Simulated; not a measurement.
**PbS: vibrational free energy, entropy and heat capacity**

All numbers below come from an electronic-structure code, DFT PBE, scalar-relativistic, plane waves, PAW. Plane waves to 420 eV; Γ-centred k mesh 6×6×6; fixed occupations. No spin polarisation. Phonons by linear response, acoustic sum rule imposed.

Equilibrium structure at this level:
```cif
data_structure
_symmetry_space_group_name_H-M 'P6_3/mmc'
_symmetry_Int_Tables_number 194
_cell_length_a 5.0312
_cell_length_b 5.0312
_cell_length_c 6.0219
_cell_angle_alpha 90.000
_cell_angle_beta 90.000
_cell_angle_gamma 120.000
_cell_volume 132.01
loop_
_atom_site_label
_atom_site_type_symbol
_atom_site_symmetry_multiplicity
_atom_site_Wyckoff_symbol
_atom_site_fract_x
_atom_site_fract_y
_atom_site_fract_z
_atom_site_occupancy
Pb1 Pb 2 c 0.33333 0.66667 0.25000 1
S1 S 2 d 0.33333 0.66667 0.75000 1
```

The cell was found from a structure generator's guess, not taken from experiment. Spin–orbit coupling is left out, which matters for heavy elements. The q mesh is coarse, so values between its points are rough.

Force constants from linear response on a 2×2×1 q mesh, interpolated to a fine mesh.

Phonon density of states, in bins of 5 cm⁻¹:
```csv
bin centre (cm⁻¹),share of modes (%)
2.5,0.0
7.5,0.3
12.5,0.9
17.5,1.3
22.5,1.7
27.5,2.2
32.5,3.1
37.5,4.3
42.5,7.7
47.5,8.2
52.5,3.0
57.5,2.0
62.5,1.7
67.5,1.8
72.5,2.3
77.5,6.0
82.5,4.0
87.5,0.6
92.5,0.7
97.5,2.4
102.5,2.9
107.5,2.9
112.5,2.5
117.5,2.7
122.5,2.8
127.5,3.0
132.5,3.6
137.5,3.2
142.5,2.1
147.5,1.4
152.5,1.0
157.5,0.9
162.5,0.6
167.5,0.8
172.5,1.2
177.5,2.2
182.5,2.3
187.5,2.2
192.5,2.0
197.5,2.0
202.5,1.8
207.5,0.9
212.5,0.5
217.5,0.3
222.5,0.0
```

Question: What is the zero-point energy per atom?

Answer: 18.1 meV.

Question: How large are the vibrational entropy and heat capacity at 300 K?

Answer: S = 5.89 k_B and C_V = 2.93 k_B per atom, 98 % of the Dulong–Petit value.

Question: Tabulate them against temperature.

Answer:
```tsv
T (K)	F_vib (meV/atom)	S (k_B/atom)	C_V (k_B/atom)
100	6.5	2.84	2.48
200	-26.8	4.71	2.85
300	-72.8	5.89	2.93
400	-127.3	6.73	2.96
500	-188.3	7.40	2.97
600	-254.4	7.94	2.98
700	-324.9	8.40	2.99
800	-399.0	8.80	2.99
900	-476.4	9.15	2.99
1000	-556.6	9.47	2.99
```

Timing: the PBE phonon run behind this took 12 min on one thread of Intel Xeon at 2.5 GHz (Skylake/Cascade Lake), with a peak memory of 1.2 GiB. Launch command: `dft run input.yaml --threads 1 --pin off --max-ram 2560MiB --backend cpu --events-out ev --progress --plain --runs-dir out`. The host was shared, so the time is rough. The program was a development build.
